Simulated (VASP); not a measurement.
Here is a VASP 6.6.1 calculation.

INCAR

```
ALGO = Fast
EDIFF = 1E-7
ENCUT = 520
GGA = PE
ISIF = 2
ISMEAR = 0
LASPH = True
LCHARG = False
LREAL = False
LWAVE = False
NBANDS = 71
NELM = 100
PREC = Accurate
SIGMA = 0.02
```

File KPOINTS:

```
k-points
0
Gamma
  2 2 1
```

POSCAR

```
Sn5S8
1.0
    7.4000000000      0.0000000000      0.0000000000
   -3.7000000000      6.4085880000      0.0000000000
    0.0000000000      0.0000000000     14.9000000000
Sn S
5 8
Direct
   -0.0115641830     -0.0149735012      0.1678561074
   -0.0107823195      0.4907240097      0.1552844295
    0.4893569259      0.0018060141      0.1487263758
    0.4924186553      0.4921224457      0.1627995973
    0.1404524145      0.3506259101      0.3772077181
    0.3029194483      0.1595510587      0.2769846980
    0.1520177865      0.3129266540      0.0649065101
    0.3094457131      0.6556643991      0.2664701342
    0.1405778961      0.8216663327      0.0593537584
    0.8289165529      0.1630482409      0.2668855034
    0.6671840988      0.3380952247      0.0545354362
    0.8285591621      0.6490415673      0.2636187919
    0.6688031880      0.8314466463      0.0642301342
```

Potentials or basis: VASP PAW PBE potentials, release 64 (Sn_d, S).

Launch:

```sh
$ cat potpaw_PBE.64/Sn_d/POTCAR potpaw_PBE.64/S/POTCAR > POTCAR
$ mpirun -np 1 vasp_std > vasp.out
```

**Question.** Predict the largest force.

**Answer.** 0.473 eV/Å.

**Question.** Predict the band gap on the k mesh.

**Answer.** None (metal or under the smearing width).

Forces in eV/Å, atoms in the order of the input:
```
Sn  -0.037  0.022 -0.035
Sn  -0.035  0.030  0.057
Sn   0.011 -0.022 -0.041
Sn  -0.016  0.040 -0.010
Sn   0.360 -0.304 -0.038
S   -0.077  0.041  0.029
S   -0.039  0.040  0.013
S   -0.047  0.004  0.034
S   -0.035 -0.005  0.012
S   -0.034  0.045  0.004
S    0.011  0.017  0.044
S   -0.069  0.086 -0.022
S    0.006  0.007 -0.047
```

Caveat: the k mesh is coarse (spacing up to 0.49 Å⁻¹), so the values aren't converged.

Time and hardware: the PBE single point behind this (13 atoms in its input) took 12 min of wall time on one MPI rank of Intel Xeon Platinum 8488C (Sapphire Rapids). The host was shared, so the time is rough.
